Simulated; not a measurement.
Level of theory: DFT PBE, scalar-relativistic, plane waves, PAW. All cells share a 420 eV cutoff and Γ-centred k meshes spaced about 0.3 Å⁻¹ or finer (0.25 for metals, 2π included). No spin polarisation.

These are static total energies at zero pressure.

Two forms of Zr6GeRu were relaxed alike.

A.

```xyz
8
Lattice="3.4174 0.0000 0.0000 0.0000 3.4174 0.0000 0.0000 0.0000 14.0494" Properties=species:S:1:pos:R:3 pbc="T T T"
Zr    1.7087    1.7087    5.5329
Zr    1.7087    1.7087    8.5165
Zr    1.7087    1.7087   12.4813
Zr    0.0000    0.0000   10.4503
Zr    1.7087    1.7087    1.5681
Zr    0.0000    0.0000    3.5991
Ge    0.0000    0.0000    7.0247
Ru    0.0000    0.0000    0.0000
```

B.

```xyz
8
Lattice="5.4453 0.0000 0.0000 0.0000 5.4453 0.0000 0.0000 0.0000 5.4453" Properties=species:S:1:pos:R:3 pbc="T T T"
Zr    0.0000    2.7227    4.1053
Zr    2.7227    1.3400    0.0000
Zr    4.1053    0.0000    2.7227
Zr    0.0000    2.7227    1.3400
Zr    2.7227    4.1053    0.0000
Zr    1.3400    0.0000    2.7227
Ge    2.7227    2.7227    2.7227
Ru    0.0000    0.0000    0.0000
```

Question: Which form is favoured at zero pressure, and by what margin per atom?

Answer: A is lower, by 29 meV/atom. A has space group P4/mmm (No. 123), 20.5 Å³/atom and no gap on its mesh; B has space group Pm-3 (No. 200), 20.2 Å³/atom and no gap. Counting Ru or Zr atoms around Ge (for each partner element, those within 1.25 times its shortest distance or 1.15 times the sum of covalent radii, where it is the nearest in units of that sum or under 1.3; a plus sign parts groups by distance over the sum of covalent radii), A has Ge 8+2 and B has Ge 12. In A, Zr on its first site is surrounded by 4 Ge at 2.84 Å, 5 Zr at 2.98–3.09 Å and 4 Zr at 3.42 Å; around Ge lie 8 Zr at 2.84 Å, 4 Ge at 3.42 Å and 2 Zr at 3.43 Å; Ru has 8 Zr at 2.88 Å, 4 Ru at 3.42 Å and 2 Zr at 3.60 Å; 2 more sites not described. In B, Zr is surrounded by 2 Zr at 2.68–2.77 Å, 2 Ru at 3.03 Å, 2 Ge at 3.05 Å and 8 Zr at 3.33 Å; around Ge lie 12 Zr at 3.05 Å; Ru is surrounded by 12 Zr at 3.03 Å. Both come from trial cells of a structure search.

The k mesh leaves some 4 meV/atom of noise in the energy of each metallic cell. Trial moments fell under 0.15 μB along the way in P4/mmm and Pm-3; another start might hold them. With atoms moved at random, B (by 17 meV/atom) fell into a lower structure and A came back.

Wall times, where recorded: PBE single point (2 runs, 8 atoms), 37 to 52 s each on one thread; PBE cell relaxation (2 runs, 8 atoms), 91 s to 3.7 min each on one thread; PBE phonon run, 26 min on 3 threads. They ran on Intel Xeon at 2.7 GHz. Launch command of the longest: `dft run input.yaml --threads 3 --pin off --max-ram 7680MiB --backend cpu --events-out ev --progress --plain --runs-dir out`. The times give a sense of scale, and aren't a controlled comparison. The hosts were shared, so the times are rough. The program was a development build.
